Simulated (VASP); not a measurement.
# Fe: free atom by spin multiplicity

Fe, atom in box, 1 atom in the cell. PBEsol, fixed spin multiplicity; PAW potentials Fe (PBE set).

Vacuum (Å): 15.

## Input

INCAR.step1:
```
PREC = Accurate ; ENCUT = 700
EDIFF = 1E-5 ; NELM = 70
ALGO = All ; ISMEAR = 0
SIGMA = 0.002 ; LREAL = False
LASPH = True ; LMAXMIX = 4
LORBIT = 11 ; LWAVE = False
LCHARG = False ; GGA = PS
ISYM = 0 ; ISPIN = 2
NBANDS = 14 ; NUPDOWN = 2
MAGMOM = 2
```

INCAR.step2, as INCAR.step1 but for:
```
- NUPDOWN = 2
- MAGMOM = 2
+ NUPDOWN = 4
+ MAGMOM = 4
```

INCAR.step3 changes the same tags again: MAGMOM = 6; NUPDOWN = 6.

KPOINTS:
```
k-points
0
Gamma
  1 1 1
```

POSCAR:
```
Fe
1.0
   15.0000000000      0.0000000000      0.0000000000
    0.0000000000     15.3000000000      0.0000000000
    0.0000000000      0.0000000000     15.6000000000
Fe
1
Direct
    0.5000000000      0.5000000000      0.5000000000
```

Commands (each step's output is kept before the next begins):
```
cat potpaw_PBE.64/Fe/POTCAR > POTCAR
cp INCAR.step1 INCAR
mpirun -np 4 vasp_gam > vasp.out
rm WAVECAR CHG
cp INCAR.step2 INCAR
mpirun -np 4 vasp_gam > vasp.out
rm WAVECAR CHG
cp INCAR.step3 INCAR
mpirun -np 4 vasp_gam > vasp.out
```

## Result

- Unpaired electrons plus one, at the lowest energy: 5
- Energy of the lowest multiplicity (eV, against VASP's reference atom): -3.28

Energy by multiplicity:

| Unpaired electrons plus one | Energy (eV) | Whole occupations |
|---|---|---|
| 3 | 0.965 | yes |
| 5 | 0.000 | yes |
| 7 | 2.771 | yes |

Limits: A fixed number of unpaired electrons doesn't make a pure spin state.

VASP 6.6.1 took 1187 s on 4 cores (AMD EPYC 9R45 (Zen 5)), a shared host.
